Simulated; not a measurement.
A run on MgPd (CsCl type): DFT, PBE, norm-conserving pseudopotentials, the program's default files, scalar-relativistic.

Command: `dft run input.yaml --threads 1 --pin off --max-ram 2048MiB --backend cpu --events-out ev --progress --plain --runs-dir out`

```yaml
crystal:
  lattice:
    - [3.1886226486, 0.0, 0.0]
    - [0.0, 3.1886226486, 0.0]
    - [0.0, 0.0, 3.1886226486]
  atoms:
    - { symbol: Mg, position: [0.0, 0.0, 0.0] }
    - { symbol: Pd, position: [0.5, 0.5, 0.5] }
kpoints:
  mp_grid: { grid: [13, 13, 13] }
scf:
  occupations: { method: fermi_dirac, width: 0.05 }
hamiltonian:
  xc: pbe
  pseudopotentials: { kind: nc }
output:
  forces: true
  stress: true
  eigenvalues: true
  efg: { contact_densities: true }
```

Q: How does the run end?

A: It is refused before any iteration. The log ends:
```
Error: output.efg without hamiltonian.pseudopotentials.kind: paw|paw_fr|all_electron or hamiltonian.pseudopotentials.kind: all_electron — the all-electron EFG reconstruction needs the PAW one-centre densities; drop the efg request, or set kind: paw (paw_fr under spin-orbit coupling) (under a functional that reads the kinetic-energy density, kind: paw is refused in some combinations and carries risks of its own in the rest: see hamiltonian.xc for the refusals and hamiltonian.pseudopotentials.kind for the risks, both in the input reference; kind: paw is refused beside gw.static_remainder)
```

Timing: the run behind this (2 atoms in its input) lasted 0.03 s of wall time on one thread of Intel Xeon Platinum 8259CL (Skylake/Cascade Lake). The host was shared, and the program was a development build.
